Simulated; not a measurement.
Input and command of a plane-wave DFT calculation:

```yaml
crystal:
  lattice:
    - [4.3587201486, 0.0, 0.0]
    - [0.0, 4.3587201486, 0.0]
    - [0.0, 0.0, 6.9510732356]
  atoms:
    - { symbol: Ca, position: [0.0, 0.0, 0.0] }
    - { symbol: Ca, position: [0.5, 0.5, 0.0] }
    - { symbol: Sb, position: [0.5, 0.0, 0.67] }
    - { symbol: Sb, position: [0.0, 0.5, 0.33] }
    - { symbol: C, position: [0.5, 0.0, 0.2056] }
    - { symbol: C, position: [0.0, 0.5, 0.7944] }
basis:
  ecutwfc: 420
kpoints:
  mp_grid: { grid: [4, 4, 4] }
hamiltonian:
  xc: pbe
scf:
  occupations: { method: gaussian, width: 0.1 }
  lower_state_search: "off"
output:
  forces: true
  stress: true
  eigenvalues: true
relax:
  adjacent_minimum: "off"
  f_tol: 0.04
  max_steps: 70
  cell: { stress_tol: 0.4 }
```

```bash
dft run input.yaml --threads 1 --pin off --max-ram 2560MiB --backend cpu --events-out ev --progress --plain --runs-dir out
```

Processor: Arm Neoverse V2, 1 thread, on a host shared with other jobs.

Problem. Estimate time, memory and problem size.

Solution. About 66 s on 1 thread of Arm Neoverse V2 (shared host), peak memory 0.42 GiB. It solves 35 bands at 18 k points (the mesh reduced by symmetry) with about 2873 plane waves (on the last cell), in 94 SCF iterations over 14 ionic steps.
